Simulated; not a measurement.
Wanted: the native input for a run.

```
Task                : single point
Functional          : PBE
Potentials or basis : all-electron LAPW, scalar-relativistic
Cutoff              : 179 eV (chosen from the basis error)
Basis error allowed : 0.001 eV/atom
k mesh              : 8 × 8 × 7
Occupations         : fermi-dirac, width 0.05 eV
Spin                : no spin polarisation
```

The system is SnS.

```
Sn S
1.0
     2.28523   -2.75952    0.00000
     2.28523    2.75952    0.00000
     0.00000    0.00000    3.61376
Sn S
1 1
Cartesian
  0.0000 0.0000 0.0000
  2.2852 0.0000 1.8069
```

The cell was built by a generator and needn't be a form met in nature.

The input as run:

input.yaml

```yaml
crystal:
  lattice:
    - [2.28523, -2.75952, 0.0]
    - [2.28523, 2.75952, 0.0]
    - [0.0, 0.0, 3.61376]
  atoms:
    - { symbol: Sn, position: [0.0, 0.0, 0.0] }
    - { symbol: S, position: [0.5, 0.5, 0.5] }
kpoints:
  mp_grid: { grid: [8, 8, 7] }
scf:
  occupations: { method: fermi_dirac, width: 0.05 }
hamiltonian:
  xc: pbe
  pseudopotentials: { kind: all_electron, lapw: { basis_error: 0.001 } }
output:
  forces: true
  stress: true
  eigenvalues: true
  populations: true
```

Potentials or basis: all-electron LAPW, scalar-relativistic.

Run with:

```bash
$ dft run input.yaml --threads 1 --pin off --max-ram 3072MiB --backend cpu --events-out ev --progress --plain --runs-dir out
```

It gave:

| Quantity | Value |
| --- | --- |
| Pressure | 0.3 GPa |
| Band gap on the k mesh | none (metal or under the smearing width) |
| Loewdin charges | Sn +0.45; S -0.38 e |

It took 11 s on 1 thread of Arm Neoverse V2, on a shared host, peak memory 0.34 GiB.
